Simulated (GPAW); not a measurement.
**CsRe in GPAW: the effect of functional**

CsRe:

```
Cs Re
1.0
     0.00000    3.42230    3.42230
     3.42230    0.00000    3.42230
     3.42230    3.42230    0.00000
Cs Re
1 1
Direct
  0.25000 0.25000 0.25000
  0.50000 0.50000 0.50000
```

The cell was built by a generator and needn't be a form met in nature.

Alike in all runs:

| Quantity | Value |
| --- | --- |
| Program | GPAW 26.7.0 |
| Task | band structure |
| Cutoff | 600 eV |
| Basis | pw |
| k mesh | 7 × 7 × 7 |
| Occupations | fermi-dirac, width 0.05 eV |
| Spin | no spin polarisation |

```tsv
functional	potentials or basis	pressure (GPa)
LDA	the program's PAW data sets (release 1.2.1) made for this functional	-4.1
PBE	GPAW PAW data sets (gpaw-data 1.2.1)	-1.1
PBEsol	PAW data sets generated in the run's folder for this functional	-3.2
RPBE	the program's PAW data sets (release 1.2.1) made for this functional	0.2
revPBE	the program's PAW data sets (release 1.2.1) made for this functional	-0.1
BLYP	PAW data sets generated in the run's folder for this functional	?
r2SCAN	GPAW PAW data sets (gpaw-data 1.2.1)	-1.5
```

Task: What does the run with functional BLYP give?

Result: Pressure 2.0 GPa.

Caveats: the PAW data sets were made with another functional, which shifts forces and pressure a little (some runs).

Wall time of the runs with 2 atoms in the input: PBE band structure, 1.7 min; RPBE band structure, 1.7 min; revPBE band structure, 1.7 min; LDA band structure, 1.7 min; PBEsol band structure, 1.7 min; BLYP band structure, 1.9 min; r2SCAN band structure, 5.4 min. They ran on one thread of Arm Neoverse V2. This isn't a like-for-like benchmark. The hosts were shared, so the times are rough.
